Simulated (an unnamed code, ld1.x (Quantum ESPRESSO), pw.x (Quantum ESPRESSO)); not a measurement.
## Be (Z = 4): does the TM potential hold in the solid?

* Element: beryllium
* Generator: ld1.x (Quantum ESPRESSO) 7.5
* Type: norm-conserving Troullier–Martins (Kleinman–Bylander form)
* Functional: PBE
* Relativity: scalar-relativistic
* Frozen core: [He]
* Valence charge: 2
* Reference configuration: 2s1 2p1
* Partial waves: 2p (bound): rc 4.20 bohr; 3d channel at -0.2 Ry: rc 3.50 bohr; 2s (bound): rc 2.25 bohr
* Local potential: the s channel
* Core correction: none

Atomic tests: cutoffs needed: 8 Ry and 12 Ry (the cutoffs (Ry, on a coarse ladder) from which the occupation-weighted sum of valence levels, in a spherical-Bessel basis at the reference potential, stays within 10 and 1 mRy of its value at 400 Ry); ghost test: no extra level below or beside the all-electron valence levels (p, d, s, f tested) (spherical-Bessel basis up to 400 Ry, 20 bohr box); largest excitation error: +87 meV (all-electron minus pseudo) for 2s1 2p0, out of 5 test configurations.

Crystal test: diamond Be in pw.x 7.5, no spin, 9³ k-points, Fermi–Dirac smearing 0.01 Ry, cutoffs 35/140 Ry. The lattice is a test structure that the element need not adopt, and mesh and smearing are coarse.

pw.x input:

```
&control
  calculation='scf', prefix='x', pseudo_dir='./', outdir='./tmp', tstress=.true., disk_io='low'
/
&system
  ibrav=0, nat=2, ntyp=1, ecutwfc=35, ecutrho=140, nbnd=9,
  occupations='smearing', smearing='fd', degauss=0.01
/
&electrons
  conv_thr=1e-09, mixing_beta=0.4, electron_maxstep=70
/
ATOMIC_SPECIES
Be 1.0 Be.UPF
CELL_PARAMETERS angstrom
  0.00000000 2.45204605 2.45204605
  2.45204605 0.00000000 2.45204605
  2.45204605 2.45204605 0.00000000
ATOMIC_POSITIONS crystal
Be 0.0000 0.0000 0.0000
Be 0.2500 0.2500 0.2500
K_POINTS automatic
9 9 9 0 0 0
```

```bash
pw.x < Be.scf.in > Be.scf.out
```

Question: How does the run end?

Answer: It converges; the pressure is -4.13 GPa against -0.10 GPa from all-electron LAPW. The largest radius (4.20 bohr) exceeds half the bond length (2.01 bohr), so the spheres overlap, which is one possible source of error among others. This is a poor potential for the solid. The log shows:

```
Message from routine setup:
     using ibrav=0 with symmetry is DISCOURAGED, use correct ibrav instead
     lattice parameter (alat)  =       6.5530  a.u.
     unit-cell volume          =     198.9814 (a.u.)^3
     number of electrons       =         4.00
     number of Kohn-Sham states=            9
     kinetic-energy cutoff     =      35.0000  Ry
     charge density cutoff     =     140.0000  Ry
     scf convergence threshold =      1.0E-09
     Exchange-correlation= PBE
     number of k points=    35  Fermi-Dirac smearing, width (Ry)=  0.0100
     iteration #  1     ecut=    35.00 Ry     beta= 0.40
     total energy              =      -4.28909328 Ry
     estimated scf accuracy    <       0.01048668 Ry
     iteration #  2     ecut=    35.00 Ry     beta= 0.40
     total energy              =      -4.28915518 Ry
     estimated scf accuracy    <       0.00331753 Ry
     iteration #  3     ecut=    35.00 Ry     beta= 0.40
     total energy              =      -4.28928070 Ry
     estimated scf accuracy    <       0.00001355 Ry
     iteration #  4     ecut=    35.00 Ry     beta= 0.40
     total energy              =      -4.28928209 Ry
     estimated scf accuracy    <       0.00000149 Ry
     iteration #  5     ecut=    35.00 Ry     beta= 0.40
     total energy              =      -4.28928213 Ry
     estimated scf accuracy    <          7.3E-09 Ry
     iteration #  6     ecut=    35.00 Ry     beta= 0.40
     the Fermi energy is     2.1852 ev
!    total energy              =      -4.28928213 Ry
     estimated scf accuracy    <          1.2E-10 Ry
     smearing contrib. (-TS)   =      -0.00467399 Ry
     The total energy is F=E-TS. E is the sum of the following terms:
     one-electron contribution =       2.27171181 Ry
     hartree contribution      =       0.11250337 Ry
     xc contribution           =      -2.01871361 Ry
     ewald contribution        =      -4.65010971 Ry
     convergence has been achieved in   6 iterations
          total   stress  (Ry/bohr**3)                   (kbar)     P=      -41.26
```

Timing: one of the runs behind this took 0.68 s on one thread of Arm Neoverse V1. The machine was shared, so the time is rough.
